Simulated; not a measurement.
System: NdN (rock salt type), 2 atoms in the cell.

The calculation used an electronic-structure code, PBE, all-electron LAPW, point nucleus.

k-mesh 8×8×8 Γ-centred; Fermi–Dirac smearing of 0.1 eV; no spin polarisation; no spin–orbit coupling.

```yaml
crystal:
  lattice:
    - [0.00000, 2.56600, 2.56600]
    - [2.56600, 0.00000, 2.56600]
    - [2.56600, 2.56600, 0.00000]
  atoms:
    - { symbol: Nd, position: [0.00000, 0.00000, 0.00000] }
    - { symbol: N, position: [0.50000, 0.50000, 0.50000] }
```
Lattice in Å, positions in fractions of it.

(1) Would the cell expand or shrink if it were free to relax?

Results:

(1) The pressure is -11.24 GPa, so at these settings the cell is stretched and would shrink.

The k-mesh is modest, so these values aren't fully converged in k. The open f shell is treated without spin here, so this is a model state and not the ground state.
